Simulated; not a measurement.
A generator proposed this cell of Sn₃Ge₂Te₅.

```cif
data_structure
_symmetry_space_group_name_H-M 'I4/mmm'
_symmetry_Int_Tables_number 139
_cell_length_a 4.3728
_cell_length_b 4.3728
_cell_length_c 30.9203
_cell_angle_alpha 90.000
_cell_angle_beta 90.000
_cell_angle_gamma 90.000
_cell_volume 591.24
loop_
_atom_site_label
_atom_site_type_symbol
_atom_site_symmetry_multiplicity
_atom_site_Wyckoff_symbol
_atom_site_fract_x
_atom_site_fract_y
_atom_site_fract_z
_atom_site_occupancy
Sn1 Sn 4 e 0.50000 0.50000 0.20000 1
Sn2 Sn 2 b 0.50000 0.50000 0.00000 1
Ge1 Ge 4 e 0.50000 0.50000 0.40000 1
Te1 Te 4 e 0.50000 0.50000 0.30000 1
Te2 Te 4 e 0.00000 0.00000 0.40000 1
Te3 Te 2 a 0.00000 0.00000 0.00000 1
```

Computed with an electronic-structure code, DFT PBE, scalar-relativistic, plane waves, PAW. Cutoff 420 eV; k points 6×6×6 on the computed 10-atom cell (Γ-centred); Gaussian smearing, width 0.10 eV; no spin polarisation.

The zero of energy is the elements' standard structures at the same level; no fitted shifts are applied. The references include grey tin.

Question: How far from equilibrium is it?

Answer: The pressure is 1.9 GPa (the mean over three directions, positive in compression), the largest force is 0.40 eV/Å, and the energy is −0.16 eV/atom against the elements. The shortest distance is 3.09 Å.

Question: Is it a good guess?

Answer: A good one: relaxing gains under 0.03 eV/atom in 9 ionic steps and ends at −0.178 eV/atom on the finer mesh. The symmetry stays I4/mmm (No. 139). The volume per atom grows by 4.0 %, from 29.6 to 30.7 Å³. The shortest distance goes from 3.09 Å (Ge–Te and Sn–Te) to 3.00 Å (Ge–Te). Conventional cell: a = 4.433 Å, c = 31.290 Å. Sn on a site of symmetry 4mm has 6 Te at 3.10–3.30 Å; Ge has 6 Te at 3.00–3.13 Å; Te on a site of symmetry 4mm is surrounded by 1 Ge at 3.00 Å and 5 Sn at 3.14–3.30 Å; 3 more sites not described.

The last run used a 12×12×12 mesh for its 10-atom cell and Gaussian smearing of 0.01 eV. Spin–orbit coupling, which can matter for Te, is left out. The reference form of Te is held partly by dispersion forces, which this level lacks. The relaxation can't lower the symmetry of the start, and the grade says only how near the guess is to its own end. A structure relaxed within its symmetry needn't be a true minimum.

Wall-clock times with 10 atoms in the input, where recorded: PBE single point, 7.6 s; PBE cell relaxation (2 runs), 47 s to 3.9 min each. They ran on 4 threads of Intel Xeon at 2.6 GHz (Ice Lake). Launch command: `dft run input.yaml --threads 4 --pin off --max-ram 8192MiB --backend cpu --events-out ev --progress --plain --runs-dir out`. This isn't a like-for-like benchmark. The hosts were shared, and the program was a development build.
